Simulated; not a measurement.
# ThP (zincblende): response to moved atoms and strain

How does ThP (zincblende) push back when it is distorted? Each run changes the relaxed cell in one way. The cell was built by placing the elements on the sites of a structure type; the runs don't test whether it is the stable form.

Method: DFT PBE with spin–orbit coupling, plane waves, PAW.

## Step 1: The structure to begin with

It takes space group F-43m (No. 216, cubic). The conventional cell has a = 6.431 Å, b = 6.431 Å, c = 6.431 Å, α = 90.00°, β = 90.00°, γ = 90.00°. Th (site symmetry -43m) has 4 P at 2.78 Å as nearest neighbours. P (site symmetry -43m) has 4 Th at 2.78 Å as nearest neighbours.

Coordinates:

```xyz
2
Lattice="0.0000 3.2153 3.2153 3.2153 0.0000 3.2153 3.2153 3.2153 0.0000" Properties=species:S:1:pos:R:3 pbc="T T T"
Th    0.0000    0.0000    0.0000
P     1.6076    1.6076    1.6076
```

An earlier run at PBE with spin–orbit coupling left this cell at 33.240 Å³/atom and 0.00 GPa (10×10×10 mesh).

The changes: atom 1 (Th) moved 0.02 Å along z; strain e3 = -0.02, atoms carried along.

## Step 2: Atom 1 (Th) moved 0.02 Å along z

The input, input.yaml:

```yaml
crystal:
  lattice:
    - [0.0, 3.2152976008, 3.2152976008]
    - [3.2152976008, 0.0, 3.2152976008]
    - [3.2152976008, 3.2152976008, 0.0]
  atoms:
    - { symbol: Th, position: [0.003110132, 0.003110132, -0.003110132] }
    - { symbol: P, position: [0.25, 0.25, 0.25] }
basis:
  ecutwfc: 420
  ecutrho_ratio: 4
kpoints:
  mp_grid: { grid: [10, 10, 10] }
hamiltonian:
  xc: pbe
scf:
  occupations: { method: gaussian, width: 0.05 }
output:
  forces: true
  stress: true
  eigenvalues: true
  populations: true
  hubbard: { sites: [{ species: Th, l: f }] }
magnetization:
  noncollinear: true
  spin_orbit: true
```

Standard output:

```text
Warning: RAYON_NUM_THREADS=4 ignored (pool sized by the plan → 4); use --threads N
Th: projections on atomic orbitals take those of the free atom [Xe 4f14 5d10] 5f0 6s2 6p6 6d2 7s2, of charge +0.00 (hamiltonian.pseudopotentials.projection_atoms); the dataset's partial waves leave at most 4.1e-5 of an orbital's norm unspanned inside its sphere
Engine: dft, x86_64-unknown-linux-gnu
Pseudopotentials: kind: paw_fr
Pseudopotential: Th, paw_fr, valence charge 12, recommended cutoff 420 eV (normal), Th.paw#standard-fr
Pseudopotential: P, paw_fr, valence charge 5, recommended cutoff 420 eV (normal), P.paw#standard-fr
Functional definition: PBE
  parameter kappa = 0.804
  parameter beta = 0.06672455060314922
  exchange = pbe_x(kappa = kappa, mu = beta*pi^2/3)
  correlation = pbe_c(beta = beta)
non-collinear run that drives no moment, with spin-orbit: no starting moment large enough to seed its density (crystal.atoms[].spin), no starting occupations that ask for one, no magnetisation constraint and no magnetic field, so the semilocal B_xc is pinned to zero
Crystal: 2 atoms, lattice volume = 66.480 Å³
Basis set: ecut = 420 eV, 1291 PW (Γ), exchange–correlation on 64×64×64 points (8 copies of the dense FFT grid, shifted against one another)
Bands: 26, of which v1, the nominal top of the filled ones, is band 17 counted from 1 (16 counted from 0)
Symmetry: 4 space group operations + 4 with time reversal
Magnetic group: BNS 44.230 (UNI 328), of the structure as read, at distance tolerance 4.1e-5 Å
k-points: 171 of 1000 (time reversal used)
Projection manifold: j_resolved (fully-relativistic pseudo-atomic orbitals)
Non-local potential: Th, projectors of the file, l = 0: 3, l = 1: 4, l = 2: 4, l = 3: 6
Non-local potential: P, projectors of the file, l = 0: 2, l = 1: 4, l = 2: 4
PAW form: soft (Blöchl's): semilocal exchange-correlation on the pseudo side does not see the compensation charge
PAW one-centre angular grid: Th, 590 points (default); XC on 64 Gauss nodes
PAW one-centre angular grid: P, 110 points (default); XC on 64 Gauss nodes
Initial density: superposition of atomic densities (chi_scale 0.1, normalization cell, long waves kept (reshape's long-wave potential 0.00 eV rms))
Initial wavefunctions: pseudopotential atomic-orbital guess
Functional: x = pbe(κ = 0.804, μ = 0.2195149727645171), c = pbe(β = 0.06672455060314922)
SCF iter   1: F=—  HF=-14064.508339 eV  |F-HF|=—  |Δ(HF+E_count)|=         —  Δρ=3.32e-2  dr2=1.44e0  dr2_m=0.00e0 (ungated)  ethr=3.10e-3  |M|=0.00e0 ∫|m|=0.00e0 μB  |m|>n=0.0e0 m-floor=0.0e0 τ_xc=0.0e0  β_m=0.30  ⟨swp⟩=7.1  Hψ=30085  notcnv=0
preconditioner: auto → Kerker (q_TF=auto, 2.174 Å⁻¹)  [metal: Δε(μ)=0.013 eV  Ē_g=5.905 eV  σ=0.050 eV  W_gap=0.15  n_scr=14 (ndim 8)  ℏωp=13.7 eV  f_vac=0.000  D(μ)=1.57/eV (n_scr^D=14)]
spin=Noncollinear: Kerker preconditioning applied to the charge; magnetization (m_x, m_y, m_z) channels mix plain (no charge-response kernel on spin).
SCF iter   2: F=—  HF=-14064.312767 eV  |F-HF|=—  |Δ(HF+E_count)|=   1.96e-1  Δρ=2.41e-2  dr2=7.20e-1  dr2_m=0.00e0 (ungated)  ethr=3.10e-3  |M|=0.00e0 ∫|m|=0.00e0 μB  |m|>n=0.0e0 m-floor=0.0e0 τ_xc=0.0e0  β_m=0.65  ⟨swp⟩=3.0  Hψ=8295  notcnv=0  defer=507
SCF iter   3: F=—  HF=-14064.147703 eV  |F-HF|=—  |Δ(HF+E_count)|=   1.65e-1  Δρ=4.79e-3  dr2=2.22e-2  dr2_m=0.00e0 (ungated)  ethr=3.10e-3  |M|=0.00e0 ∫|m|=0.00e0 μB  |m|>n=0.0e0 m-floor=0.0e0 τ_xc=0.0e0  β_m=0.82  ⟨swp⟩=3.3  Hψ=7556  notcnv=0  defer=507
SCF iter   4: F=—  HF=-14064.148946 eV  |F-HF|=—  |Δ(HF+E_count)|=   1.24e-3  Δρ=1.09e-3  dr2=1.54e-3  dr2_m=0.00e0 (ungated)  ethr=1.31e-4  |M|=0.00e0 ∫|m|=0.00e0 μB  |m|>n=0.0e0 m-floor=0.0e0 τ_xc=0.0e0  β_m=0.91  ⟨swp⟩=2.9  Hψ=8686  notcnv=0  defer=478
SCF iter   5: F=—  HF=-14064.149643 eV  |F-HF|=—  |Δ(HF+E_count)|=   6.97e-4  Δρ=4.40e-4  dr2=2.45e-4  dr2_m=0.00e0 (ungated)  ethr=9.08e-6  |M|=0.00e0 ∫|m|=0.00e0 μB  |m|>n=0.0e0 m-floor=0.0e0 τ_xc=0.0e0  β_m=0.96  ⟨swp⟩=2.2  Hψ=5459  notcnv=0  defer=478
SCF iter   6: F=—  HF=-14064.149815 eV  |F-HF|=—  |Δ(HF+E_count)|=   1.72e-4  Δρ=1.20e-4  dr2=1.49e-5  dr2_m=0.00e0 (ungated)  ethr=1.44e-6  |M|=0.00e0 ∫|m|=0.00e0 μB  |m|>n=0.0e0 m-floor=0.0e0 τ_xc=0.0e0  β_m=0.98  ⟨swp⟩=2.3  Hψ=5812  notcnv=0  defer=478
SCF iter   7: F=—  HF=-14064.149733 eV  |F-HF|=—  |Δ(HF+E_count)|=   8.21e-5  Δρ=3.50e-5  dr2=1.57e-6  dr2_m=0.00e0 (ungated)  ethr=8.74e-8  |M|=0.00e0 ∫|m|=0.00e0 μB  |m|>n=0.0e0 m-floor=0.0e0 τ_xc=0.0e0  β_m=0.99  ⟨swp⟩=3.0  Hψ=7596  notcnv=0  defer=478
SCF iter   8: F=—  HF=-14064.149734 eV  |F-HF|=—  |Δ(HF+E_count)|=   5.90e-7  Δρ=9.75e-6  dr2=1.39e-7  dr2_m=0.00e0 (ungated)  ethr=9.21e-9  |M|=0.00e0 ∫|m|=0.00e0 μB  |m|>n=0.0e0 m-floor=0.0e0 τ_xc=0.0e0  β_m=0.99  ⟨swp⟩=2.0  Hψ=5199  notcnv=0  defer=478
SCF iter   9: F=-14064.149734 eV  HF=-14064.149734 eV  |F-HF|=1.86e-9  |Δ(HF+E_count)|=   2.90e-8  Δρ=3.61e-6  dr2=1.49e-8  dr2_m=0.00e0 (ungated)  ethr=5.88e-10  |M|=0.00e0 ∫|m|=0.00e0 μB  |m|>n=0.0e0 m-floor=0.0e0 τ_xc=0.0e0  ⟨swp⟩=15.1  Hψ=25163  notcnv=0
SCF 1 converged in 9 iterations: F = -14064.149734 eV  dr2 = 1.49e-8
SCF converged after 9 iterations
Magnetization: |M| = 0.0000 μB,  M = (+0.0000, +0.0000, +0.0000) μB
Absolute magnetization: 0.0000 μB (∫|m|)
  site 0: m = (+0.0000, +0.0000, +0.0000) μB, |m| = 0.0000 μB  (R = 1.14 Å)
  site 1: m = (+0.0000, +0.0000, +0.0000) μB, |m| = 0.0000 μB  (R = 1.14 Å)
Free energy (F): -14064.149734 eV
Harris-Foulkes:  -14064.149734 eV  (|F-HF|=1.86e-9)
Internal energy: -14064.147778 eV  (E = F + TS)
E sigma→0 (E₀):  -14064.148756 eV
Entropy (-TS):   -0.001955 eV (-0.978 meV/atom)
Fermi energy:    9.235971 eV
--- Per-component energies (eV) ---
  E_band       = -73.640046
  E_kinetic    = 295.845031
  E_local      = -605.846807  (includes V_loc(G=0)·N_el)
  E_nonlocal   = 189.021610
  E_hartree    = 169.112602
  E_xc         = -450.766711
  E_vxc        = -237.322396  (∫ρ·V_xc dr)
  E_paw        = -12686.252548  (= ΣΔE_a)
  E_vpaw       = -53.564216  (= ΣTr[D̂ρ^β])
  E_aug_tail   = 0.000003  (compensation charges beyond the density's cutoff)
  E_ewald      = -975.260958
  E_smearing   = -0.001955  (= −TS)
  E_closure    = 0.000000  (closes the sum)
  Σ components = -14064.149734   (vs F -14064.149734, Δ=0.00e0)
--- Forces (eV/Å), atoms counted from 1 ---
  atom   1  Th     0.00000000     0.00000000    -0.14429002
  atom   2  P     -0.00000000    -0.00000000     0.14429119
  max |Σ_I F_I| component: 1.17e-6 eV/Å
--- Stress (GPa, compression-positive) ---
        0.011923       0.517314       0.000000
        0.517314       0.011923       0.000000
       -0.000000       0.000000       0.002320
  P = ⅓ Tr σ = 0.0087 GPa (0.087 kbar)
--- Band table (eV; the first three rows and the last of 171) ---
  k-point 0: bands = ["-30.7856", "-30.7856", "-14.5043", "-14.5043", "-6.8776", "-6.8776", "-6.8674", "-6.8674", "-1.3964", "-1.3964", "5.8432", "5.8432", "5.8526", "5.8526", "5.8638", "5.8638", "8.7451", "8.7451", "10.4656", "10.4656", "10.4686", "10.4686", "10.6700", "10.6700", "10.6767", "10.6767"]
  k-point 1: bands = ["-30.7846", "-30.7846", "-14.5105", "-14.5104", "-6.9301", "-6.9287", "-6.8769", "-6.8767", "-1.2963", "-1.2934", "5.7481", "5.7507", "5.8987", "5.9139", "5.9194", "5.9233", "8.9800", "8.9803", "10.2219", "10.3592", "10.3674", "10.3703", "10.5620", "10.5669", "10.7370", "10.8629"]
  k-point 2: bands = ["-30.7817", "-30.7817", "-14.5268", "-14.5265", "-7.0624", "-7.0604", "-6.8970", "-6.8969", "-1.0453", "-1.0407", "5.6389", "5.6400", "6.0319", "6.0505", "6.0535", "6.0659", "9.4399", "9.4403", "10.0158", "10.1742", "10.1788", "10.1823", "10.4959", "10.4993", "10.8426", "11.0072"]
  k-point 170: bands = ["-30.7707", "-30.7707", "-14.5886", "-14.5886", "-7.4150", "-7.4150", "-7.0687", "-7.0687", "-0.1710", "-0.1710", "5.0118", "5.0118", "7.1464", "7.1464", "7.6137", "7.6137", "9.0424", "9.0424", "9.9511", "9.9511", "10.3621", "10.3621", "10.6623", "10.6623", "10.9371", "10.9371"]
--- Löwdin populations: 2 sites ---
  site symbol       q [e]
     0     Th     11.6460
     1      P      5.2660
  spilling = 0.005177 (of n_electrons = 17.000000)
--- Occupation matrices: 1 shell (Löwdin-built; ε = 2.00e-2, provisional) ---
  Th0 f_5F: site group C2v (mm2)
  Th0 f_5F spinor Tr n = 0.4421  λ = 0.022 0.022 0.023 0.023 0.023 0.023 0.035 0.035 0.035 0.035 0.036 0.036 0.047 0.047  [14× z3 0.14 (T1 0.43) E1/2(1.00)]
  Tr n, λ and their labels are of the run-group-symmetrised matrices; stabiliser: 8 of 8 elements of G0×{1,Θ} (closed), max defect 1.7e-16 at τ = 4.2e-3
```

Run time: 33 s. Hardware: 4 threads of an x86-64 CPU, shared host; peak memory 1 GiB.

Result: volume 33.240 Å³/atom, pressure 0.01 GPa, metallic.

Forces on the atoms, as numbers:

```
atom  x (eV/Å)  y (eV/Å)  z (eV/Å)
 Th1     0.000     0.000    -0.144
  P2     0.000     0.000     0.144
```

## Step 3: Strain e3 = -0.02, atoms carried along

Edit input.yaml of step 2 so:

```diff
@@ -2,7 +2,7 @@
   lattice:
-    - [0.0, 3.2152976008, 3.2152976008]
-    - [3.2152976008, 0.0, 3.2152976008]
+    - [0.0, 3.2152976008, 3.1509916488]
+    - [3.2152976008, 0.0, 3.1509916488]
     - [3.2152976008, 3.2152976008, 0.0]
   atoms:
-    - { symbol: Th, position: [0.003110132, 0.003110132, -0.003110132] }
+    - { symbol: Th, position: [0.0, 0.0, 0.0] }
     - { symbol: P, position: [0.25, 0.25, 0.25] }
```

Standard output:

```text
Warning: RAYON_NUM_THREADS=4 ignored (pool sized by the plan → 4); use --threads N
Th: projections on atomic orbitals take those of the free atom [Xe 4f14 5d10] 5f0 6s2 6p6 6d2 7s2, of charge +0.00 (hamiltonian.pseudopotentials.projection_atoms); the dataset's partial waves leave at most 4.1e-5 of an orbital's norm unspanned inside its sphere
Engine: dft, x86_64-unknown-linux-gnu
Pseudopotentials: kind: paw_fr
Pseudopotential: Th, paw_fr, valence charge 12, recommended cutoff 420 eV (normal), Th.paw#standard-fr
Pseudopotential: P, paw_fr, valence charge 5, recommended cutoff 420 eV (normal), P.paw#standard-fr
Functional definition: PBE
  parameter kappa = 0.804
  parameter beta = 0.06672455060314922
  exchange = pbe_x(kappa = kappa, mu = beta*pi^2/3)
  correlation = pbe_c(beta = beta)
non-collinear run that drives no moment, with spin-orbit: no starting moment large enough to seed its density (crystal.atoms[].spin), no starting occupations that ask for one, no magnetisation constraint and no magnetic field, so the semilocal B_xc is pinned to zero
Crystal: 2 atoms, lattice volume = 65.151 Å³
Basis set: ecut = 420 eV, 1259 PW (Γ), exchange–correlation on 64×64×64 points (8 copies of the dense FFT grid, shifted against one another)
Bands: 26, of which v1, the nominal top of the filled ones, is band 17 counted from 1 (16 counted from 0)
Symmetry: 8 space group operations + 8 with time reversal
Magnetic group: BNS 119.316 (UNI 976), of the structure as read, at distance tolerance 4.0e-5 Å
k-points: 102 of 1000 (time reversal used)
Projection manifold: j_resolved (fully-relativistic pseudo-atomic orbitals)
Non-local potential: Th, projectors of the file, l = 0: 3, l = 1: 4, l = 2: 4, l = 3: 6
Non-local potential: P, projectors of the file, l = 0: 2, l = 1: 4, l = 2: 4
PAW form: soft (Blöchl's): semilocal exchange-correlation on the pseudo side does not see the compensation charge
PAW one-centre angular grid: Th, 590 points (default); XC on 64 Gauss nodes
PAW one-centre angular grid: P, 110 points (default); XC on 64 Gauss nodes
Initial density: superposition of atomic densities (chi_scale 0.1, normalization cell, long waves kept (reshape's long-wave potential 0.00 eV rms))
Initial wavefunctions: pseudopotential atomic-orbital guess
Functional: x = pbe(κ = 0.804, μ = 0.2195149727645171), c = pbe(β = 0.06672455060314922)
SCF iter   1: F=—  HF=-14064.509584 eV  |F-HF|=—  |Δ(HF+E_count)|=         —  Δρ=3.37e-2  dr2=1.44e0  dr2_m=0.00e0 (ungated)  ethr=3.10e-3  |M|=0.00e0 ∫|m|=0.00e0 μB  |m|>n=0.0e0 m-floor=0.0e0 τ_xc=0.0e0  β_m=0.30  ⟨swp⟩=7.1  Hψ=17951  notcnv=0
preconditioner: auto → Kerker (q_TF=auto, 2.181 Å⁻¹)  [metal: Δε(μ)=0.003 eV  Ē_g=5.938 eV  σ=0.050 eV  W_gap=0.04  n_scr=14 (ndim 8)  ℏωp=13.8 eV  f_vac=0.000  D(μ)=1.67/eV (n_scr^D=14)]
spin=Noncollinear: Kerker preconditioning applied to the charge; magnetization (m_x, m_y, m_z) channels mix plain (no charge-response kernel on spin).
SCF iter   2: F=—  HF=-14064.312177 eV  |F-HF|=—  |Δ(HF+E_count)|=   1.97e-1  Δρ=2.45e-2  dr2=7.23e-1  dr2_m=0.00e0 (ungated)  ethr=3.10e-3  |M|=0.00e0 ∫|m|=0.00e0 μB  |m|>n=0.0e0 m-floor=0.0e0 τ_xc=0.0e0  β_m=0.65  ⟨swp⟩=3.0  Hψ=4919  notcnv=0  defer=303
SCF iter   3: F=—  HF=-14064.142988 eV  |F-HF|=—  |Δ(HF+E_count)|=   1.69e-1  Δρ=4.81e-3  dr2=2.21e-2  dr2_m=0.00e0 (ungated)  ethr=3.10e-3  |M|=0.00e0 ∫|m|=0.00e0 μB  |m|>n=0.0e0 m-floor=0.0e0 τ_xc=0.0e0  β_m=0.82  ⟨swp⟩=3.2  Hψ=4470  notcnv=0  defer=303
SCF iter   4: F=—  HF=-14064.144002 eV  |F-HF|=—  |Δ(HF+E_count)|=   1.01e-3  Δρ=1.10e-3  dr2=1.50e-3  dr2_m=0.00e0 (ungated)  ethr=1.30e-4  |M|=0.00e0 ∫|m|=0.00e0 μB  |m|>n=0.0e0 m-floor=0.0e0 τ_xc=0.0e0  β_m=0.91  ⟨swp⟩=2.9  Hψ=5178  notcnv=0  defer=290
SCF iter   5: F=—  HF=-14064.144675 eV  |F-HF|=—  |Δ(HF+E_count)|=   6.73e-4  Δρ=4.38e-4  dr2=2.31e-4  dr2_m=0.00e0 (ungated)  ethr=8.84e-6  |M|=0.00e0 ∫|m|=0.00e0 μB  |m|>n=0.0e0 m-floor=0.0e0 τ_xc=0.0e0  β_m=0.96  ⟨swp⟩=2.1  Hψ=3204  notcnv=0  defer=290
SCF iter   6: F=—  HF=-14064.144839 eV  |F-HF|=—  |Δ(HF+E_count)|=   1.64e-4  Δρ=1.16e-4  dr2=1.36e-5  dr2_m=0.00e0 (ungated)  ethr=1.36e-6  |M|=0.00e0 ∫|m|=0.00e0 μB  |m|>n=0.0e0 m-floor=0.0e0 τ_xc=0.0e0  β_m=0.98  ⟨swp⟩=2.3  Hψ=3432  notcnv=0  defer=290
SCF iter   7: F=—  HF=-14064.144751 eV  |F-HF|=—  |Δ(HF+E_count)|=   8.74e-5  Δρ=3.38e-5  dr2=1.43e-6  dr2_m=0.00e0 (ungated)  ethr=7.98e-8  |M|=0.00e0 ∫|m|=0.00e0 μB  |m|>n=0.0e0 m-floor=0.0e0 τ_xc=0.0e0  β_m=0.99  ⟨swp⟩=3.0  Hψ=4547  notcnv=0  defer=290
SCF iter   8: F=—  HF=-14064.144752 eV  |F-HF|=—  |Δ(HF+E_count)|=   5.02e-7  Δρ=9.48e-6  dr2=1.24e-7  dr2_m=0.00e0 (ungated)  ethr=8.41e-9  |M|=0.00e0 ∫|m|=0.00e0 μB  |m|>n=0.0e0 m-floor=0.0e0 τ_xc=0.0e0  β_m=0.99  ⟨swp⟩=2.0  Hψ=3118  notcnv=0  defer=290
SCF iter   9: F=-14064.144752 eV  HF=-14064.144752 eV  |F-HF|=1.33e-9  |Δ(HF+E_count)|=   2.59e-8  Δρ=3.37e-6  dr2=1.24e-8  dr2_m=0.00e0 (ungated)  ethr=5.88e-10  |M|=0.00e0 ∫|m|=0.00e0 μB  |m|>n=0.0e0 m-floor=0.0e0 τ_xc=0.0e0  ⟨swp⟩=14.7  Hψ=14756  notcnv=0
SCF 1 converged in 9 iterations: F = -14064.144752 eV  dr2 = 1.24e-8
SCF converged after 9 iterations
Magnetization: |M| = 0.0000 μB,  M = (+0.0000, +0.0000, +0.0000) μB
Absolute magnetization: 0.0000 μB (∫|m|)
  site 0: m = (+0.0000, +0.0000, +0.0000) μB, |m| = 0.0000 μB  (R = 1.14 Å)
  site 1: m = (+0.0000, +0.0000, +0.0000) μB, |m| = 0.0000 μB  (R = 1.14 Å)
Free energy (F): -14064.144752 eV
Harris-Foulkes:  -14064.144752 eV  (|F-HF|=1.33e-9)
Internal energy: -14064.142915 eV  (E = F + TS)
E sigma→0 (E₀):  -14064.143833 eV
Entropy (-TS):   -0.001837 eV (-0.918 meV/atom)
Fermi energy:    9.468133 eV
--- Per-component energies (eV) ---
  E_band       = -69.486341
  E_kinetic    = 296.755879
  E_local      = -597.470581  (includes V_loc(G=0)·N_el)
  E_nonlocal   = 189.196318
  E_hartree    = 166.715471
  E_xc         = -451.130082
  E_vxc        = -237.806738  (∫ρ·V_xc dr)
  E_paw        = -12686.304149  (= ΣΔE_a)
  E_vpaw       = -53.593528  (= ΣTr[D̂ρ^β])
  E_aug_tail   = 0.000003  (compensation charges beyond the density's cutoff)
  E_ewald      = -981.905774
  E_smearing   = -0.001837  (= −TS)
  E_closure    = -0.000000  (closes the sum)
  Σ components = -14064.144752   (vs F -14064.144752, Δ=0.00e0)
--- Forces (eV/Å), atoms counted from 1 ---
  atom   1  Th    -0.00000000     0.00000000     0.00000000
  atom   2  P     -0.00000000     0.00000000    -0.00000000
  max |Σ_I F_I| component: 8.85e-17 eV/Å
--- Stress (GPa, compression-positive) ---
        1.352051      -0.000000       0.000000
       -0.000000       1.352051       0.000000
        0.000000       0.000000       1.553239
  P = ⅓ Tr σ = 1.4191 GPa (14.191 kbar)
--- Band table (eV; the first three rows and the last of 102) ---
  k-point 0: bands = ["-30.4857", "-30.4857", "-14.2102", "-14.2102", "-6.5915", "-6.5915", "-6.5849", "-6.5849", "-1.2145", "-1.2145", "6.0271", "6.0271", "6.0292", "6.0292", "6.0632", "6.0632", "8.9835", "8.9835", "10.7185", "10.7185", "10.7431", "10.7431", "10.8649", "10.8649", "11.0139", "11.0139"]
  k-point 1: bands = ["-30.4845", "-30.4845", "-14.2171", "-14.2168", "-6.6470", "-6.6457", "-6.5962", "-6.5961", "-1.1084", "-1.1084", "5.9370", "5.9433", "6.0781", "6.0909", "6.1119", "6.1167", "9.2224", "9.2236", "10.4563", "10.5662", "10.6267", "10.6726", "10.8241", "10.8513", "11.0179", "11.1422"]
  k-point 2: bands = ["-30.4813", "-30.4813", "-14.2348", "-14.2344", "-6.7897", "-6.7876", "-6.6177", "-6.6177", "-0.8471", "-0.8468", "5.8340", "5.8361", "6.2111", "6.2297", "6.2413", "6.2679", "9.6911", "9.6925", "10.2488", "10.3759", "10.4304", "10.4768", "10.7656", "10.7869", "11.1312", "11.2978"]
  k-point 101: bands = ["-30.4682", "-30.4682", "-14.3050", "-14.3050", "-7.1706", "-7.1706", "-6.8138", "-6.8138", "0.0444", "0.0444", "5.2068", "5.2068", "7.3670", "7.3670", "7.8675", "7.8675", "9.3349", "9.3349", "10.2333", "10.2333", "10.6282", "10.6282", "10.9255", "10.9255", "11.2086", "11.2086"]
--- Löwdin populations: 2 sites ---
  site symbol       q [e]
     0     Th     11.6705
     1      P      5.2420
  spilling = 0.005145 (of n_electrons = 17.000000)
--- Occupation matrices: 1 shell (Löwdin-built; ε = 2.00e-2, provisional) ---
  Th0 f_5F: site group D2d (-42m)
  Th0 f_5F spinor Tr n = 0.4487  λ = 0.022 0.022 0.023 0.023 0.024 0.024 0.036 0.036 0.036 0.036 0.037 0.037 0.047 0.047  [14× z3 0.14 (T1 0.43) E1/2(0.57)]
  Tr n, λ and their labels are of the run-group-symmetrised matrices; stabiliser: 16 of 16 elements of G0×{1,Θ} (closed), max defect 1.6e-16 at τ = 4.2e-3
```

It took 21 s on 4 threads of an x86-64 CPU, shared host; peak memory 0.85 GiB.

Read off: volume 32.575 Å³/atom, pressure 1.42 GPa, no gap.

## Step 4: Results

| change | change of free energy (meV/atom) | largest force (eV/Å) | largest change of stress (GPa) |
| --- | --- | --- | --- |
| atom 1 (Th) moved 0.02 Å along z | 0.72 | 0.144 | 0.52 |
| strain e3 = -0.02, atoms carried along | 3.21 | 0.000 | 1.55 |

Moving atom 1 by 0.02 Å meets a restoring force of 0.144 eV/Å along the move, a force constant of about 7.2 eV/Å². The strain e3 = -0.02 changes that stress component by +1.55 GPa (compression positive), a ratio of 78 GPa; that is a secant over a finite strain with the atoms carried along, not the elastic constant. No change lowers the energy by more than 0.5 meV/atom; other distortions weren't tried.
